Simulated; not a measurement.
**Polymorphs of Zn4Se3S**

The calculation used DFT PBE, scalar-relativistic, plane waves, PAW. Settings: cutoff 420 eV, Γ-centred meshes spaced at most about 0.3 Å⁻¹ (2π included), Gaussian smearing. No spin polarisation.

Formation energies are uncorrected and refer to the elements' standard structures at the same level.

These are static total energies at zero pressure. Only the structures computed here compete, so a lower one can exist. Kohn–Sham gaps at this level usually fall short of measured ones. The reference forms of S and Se are held partly by dispersion forces, which this level lacks.

Invented guesses were relaxed alike, and ends that match in structure were merged. ΔE counts from the first row. Coordination counts S or Se atoms around Zn (for each partner element, those within 1.25 times its shortest distance or 1.15 times the sum of covalent radii, where it is the nearest in units of that sum or under 1.3). The ends were matched against large subsets of the Crystallography Open Database and the Materials Project, so a missing match doesn't prove that a structure is unreported.

| # | reached from | type and space group | atoms | Å³/atom | coordination | ΔE (meV/atom) | gap on mesh (eV) | in databases |
| --- | --- | --- | --- | --- | --- | --- | --- | --- |
| 1 | Se and S ordered on zinc blende sites | I-42m (No. 121) | 8 | 22.7 | Zn 4 | 0 | 1.34 | no match |
| 2 | Se and S ordered on zinc blende sites | Pmm2 (No. 25) | 8 | 22.7 | Zn 4 | 1 | 1.28 | no match |
| 3 | Se and S ordered on zinc blende sites | P-4m2 (No. 115) | 8 | 22.7 | Zn 4 | 2 | 1.30 | no match |
| 4 | Se and S ordered on zinc blende sites | P-43m (No. 215) | 8 | 22.7 | Zn 4 | 2 | 1.32 | no match |
| 5 | S/Se ordered on a cell of ZnS | P3m1 (No. 156) | 8 | 22.7 | Zn 4 | 6 | 1.23 | no match |

The first two are tied within the noise. The first: Space group I-42m (No. 121), tetragonal, a = 5.660 Å, c = 11.314 Å. Around Zn lie 1 S at 2.37 Å and 3 Se at 2.47–2.49 Å; around Se on a site of symmetry -4 lie 4 Zn at 2.47 Å; Se on a site of symmetry -42m has 4 Zn at 2.49 Å; S has 4 Zn at 2.37 Å. Its energy over the elements is −0.736 eV/atom. Whether it is stable depends on the other phases of the system, which aren't compared here. An observed structure of this formula, if there is one, may be missing.

Space group I-42m (No. 121). a = 5.660 Å, b = 5.660 Å, c = 11.314 Å, α = 90.00°, β = 90.00°, γ = 90.00°
```csv
atom,site,symmetry,x,y,z
Zn,8i,..m,0.2584,0.7416,0.1217
Se,4d,-4..,0.0000,0.5000,0.2500
Se,2a,-42m,0.0000,0.0000,0.0000
S,2b,-42m,0.5000,0.5000,0.0000
```

The second: Space group Pmm2 (No. 25), orthorhombic, a = 4.002 Å, b = 8.009 Å, c = 5.657 Å. Zn on a site of symmetry m is surrounded by 1 S at 2.37 Å and 3 Se at 2.47–2.49 Å; Zn on a site of symmetry mm2 has 2 S at 2.39 Å and 2 Se at 2.48 Å; Se on a site of symmetry m is surrounded by 4 Zn at 2.47–2.48 Å; S has 4 Zn at 2.37–2.39 Å; 2 more sites not described. Counting S or Se atoms around Zn, the first and the second both have Zn 4. Shaken at random and relaxed again, row 1 came back. Shaken at random and relaxed again, row 5 came back. Cells without such a test can be saddle points.

```yaml
crystal:
  lattice:
    - [4.00154, 0.00000, 0.00000]
    - [0.00000, 8.00889, 0.00000]
    - [0.00000, 0.00000, 5.65693]
  atoms:
    - { symbol: Zn, position: [0.00000, 0.74071, 0.99347] }
    - { symbol: Zn, position: [0.50000, 0.50000, 0.51769] }
    - { symbol: Zn, position: [0.00000, 0.25929, 0.99347] }
    - { symbol: Zn, position: [0.50000, 0.00000, 0.49475] }
    - { symbol: Se, position: [0.50000, 0.74483, 0.25012] }
    - { symbol: Se, position: [0.50000, 0.25517, 0.25012] }
    - { symbol: Se, position: [0.00000, 0.00000, 0.75089] }
    - { symbol: S, position: [0.00000, 0.50000, 0.74947] }
```
